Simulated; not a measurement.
## A plane-wave run on TiNCl

input.yaml

```yaml
crystal:
  lattice:
    - [3.786927, 0.004424, -0.014105]
    - [0.003773, 3.233966, -0.00019]
    - [-0.029927, -0.000472, 8.090069]
  atoms:
    - { symbol: Ti, position: [0.012604, 0.48083, 0.082411] }
    - { symbol: Ti, position: [0.521312, 0.984775, 0.916621] }
    - { symbol: "N", position: [0.001123, 0.003941, 0.948117] }
    - { symbol: "N", position: [0.541263, 0.493423, 0.046667] }
    - { symbol: Cl, position: [0.999154, 0.999018, 0.338835] }
    - { symbol: Cl, position: [0.5056, 0.519503, 0.679967] }
kpoints:
  mp_grid: { grid: [5, 6, 3], shift: [0.0, 0.5, 0.5] }
magnetization:
  spin_polarized: false
scf:
  occupations: { method: cold, width: 0.1484 }
  lower_state_search: "off"
  max_iter: 200
hamiltonian:
  pseudopotentials: { kind: paw }
  xc: r2scan
basis:
  ecutwfc: 500
  fft_grid_basis: typed
output:
  forces: true
  stress: true
  eigenvalues: true
  bader: true
  populations: true
  elf: true
  write_potential: true
  volumetric_format: npy
  dos:
    e_range: [-12, 8]
    de: 0.05
    projected: { site_lists: { Cl: [Cl], "N": ["N"], Ti: [Ti] } }
checkpoint:
  read: saved_state
```

The saved state is an earlier solution for the same cell, perhaps on another mesh. 

Output (shortened):

```
Free energy (F): -7955.3569 eV
Harris-Foulkes:  -7955.3569 eV  (|F-HF|=5.58e-8)
Internal energy: -7955.3569 eV  (E = F + TS)
E sigma→0 (E₀):  -7955.3569 eV
Fermi energy:    6.2794 eV
--- Forces (eV/Å), atoms counted from 1 ---
  atom   1  Ti     1.2115     0.3592     4.0147
  atom   2  Ti    -0.8285     0.0433    -3.5367
  atom   3  N      2.1609    -0.6466     0.2082
  atom   4  N     -2.7425     0.2507     0.5056
  atom   5  Cl     0.2230     0.0935    -1.7634
  atom   6  Cl    -0.0245    -0.1000     0.5713
--- Stress (GPa, compression-positive) ---
       23.2251      -0.4231       0.0878
       -0.4231       8.9598       1.6691
        0.0878       1.6691      -1.3193
  P = ⅓ Tr σ = 10.2885 GPa (102.885 kbar)
--- Löwdin populations: 6 sites ---
  site symbol       q [e]
     0     Ti     10.8879
     1     Ti     10.9102
     2      N      5.6966
     3      N      5.6912
     4     Cl      7.3458
     5     Cl      7.2932
  spilling = 0.0036 (of n_electrons = 48.0000)
--- Bader charges: 6 sites ---
  site symbol  charge [e]  shift [e]
     0     Ti      2.0578     0.0050
     1     Ti      2.0641     0.0046
     2      N     -1.4594     0.0046
     3      N     -1.4594     0.0051
     4     Cl     -0.6121     0.0000
     5     Cl     -0.5909     0.0002
```

Origin: a cell with some sites substituted, so it need not be a known compound. Caveats: atoms or cell far from equilibrium.

The run behind this (6 atoms in its input) needed 88 s (wall time) on 2 threads (processor not recorded). The program was a development build.
